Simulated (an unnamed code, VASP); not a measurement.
# Two plane-wave programs on C

The input INCAR:

```
PREC     = Accurate       # precision mode
ENCUT    = 600            # plane-wave cutoff, eV
EDIFF    = 1E-7           # SCF threshold, eV
ISMEAR   = 0              # smearing method
SIGMA    = 0.05           # smearing width, eV
LREAL    = False          # projectors in reciprocal space
LASPH    = True           # aspherical terms in the spheres
NELM     = 100            # most SCF steps
ALGO     = Normal         # electronic algorithm
ISIF     = 3              # what is computed and relaxed
LWAVE    = False          # write WAVECAR
LCHARG   = False          # write CHGCAR
GGA      = PE             # functional
IBRION   = 2              # ionic algorithm
NSW      = 80             # ionic steps
EDIFFG   = -0.01          # ionic threshold
```

The input KPOINTS:

```
regular mesh
0
Gamma
  24 24 8
```

Contents of POSCAR:

```
C
1.0
    2.4600000000      0.0000000000      0.0000000000
   -1.2300000000      2.1304224933      0.0000000000
    0.0000000000      0.0000000000      6.7000000000
C
4
Direct
    0.0000000000      0.0000000000      0.2500000000
    0.3333333333      0.6666666667      0.2500000000
    0.0000000000      0.0000000000      0.7500000000
    0.6666666667      0.3333333333      0.7500000000
```

Input for the unnamed code:

```yaml
crystal:
  lattice:
    - [2.46, 0.0, 0.0]
    - [-1.23, 2.1304224933, 0.0]
    - [0.0, 0.0, 6.7]
  atoms:
    - { symbol: C, position: [0.0, 0.0, 0.25] }
    - { symbol: C, position: [0.3333333333, 0.6666666667, 0.25] }
    - { symbol: C, position: [0.0, 0.0, 0.75] }
    - { symbol: C, position: [0.6666666667, 0.3333333333, 0.75] }
scf:
  occupations: { method: gaussian, width: 0.05 }
output:
  forces: true
  stress: true
  eigenvalues: true
  write_density: true
  write_potential: true
  elf: true
  volumetric_format: npy
kpoints:
  mp_grid: { grid: [24, 24, 8] }
hamiltonian:
  xc: pbe
relax:
  f_tol: 0.01
  adjacent_minimum: "off"
  cell: { stress_tol: 0.05 }
```

Alike in both runs: task relaxation of cell and atoms; functional PBE; k mesh 24 × 24 × 8; occupations gaussian, width 0.05 eV; no spin polarisation.

```csv
,VASP,unnamed code
version,VASP 6.6.1,unnamed code
potentials or method,"VASP PAW PBE potentials, release 64 (C)","scalar-relativistic, plane waves, PAW"
plane-wave cutoff (eV),600,420
valence electrons in the cell,16,16
```

|  | VASP | unnamed code | unnamed code less VASP |
| --- | --- | --- | --- |
| gap on the k mesh at the Fermi level, each at its own relaxed structure (eV) | none | none | - |
| relaxed volume (Å³/atom) | 10.39 | 11.24 | +0.846 |
| relaxed cell length with the largest relative difference (Å) | 7.884 | 8.531 | +0.6469 |
| energy change over the relaxation (meV/atom) | -13 | -16 | -3.1 |

A gap of «none» marks a metal or a gap that the smearing closes. One of these differences is far larger than is usual between the two programs; its cause wasn't traced.

Caveats: the volume moved by over 15 % (VASP); this functional lacks dispersion, which binds the layers, so the pressure and a relaxed spacing across them are unreliable, and here the layers came unbound.

Time and hardware:

|  | unnamed code | VASP |
| --- | --- | --- |
| wall time | 59 s | not given |
| run on | 2 threads | 1 core |
| processor | Intel Xeon 6975P-C (Granite Rapids) | Intel Xeon 6975P-C (Granite Rapids) |
| launch command | `dft run input.yaml --threads 2 --pin off --max-ram 6144MiB --backend cpu --events-out ev --progress --plain --runs-dir out` | `mpirun -np 1 vasp_std > vasp.out` |

Each time is that of a single run on a host shared with other jobs, which can slow it. The unnamed code's time covers its whole relaxation, of 24 steps. The unnamed code was a development build.
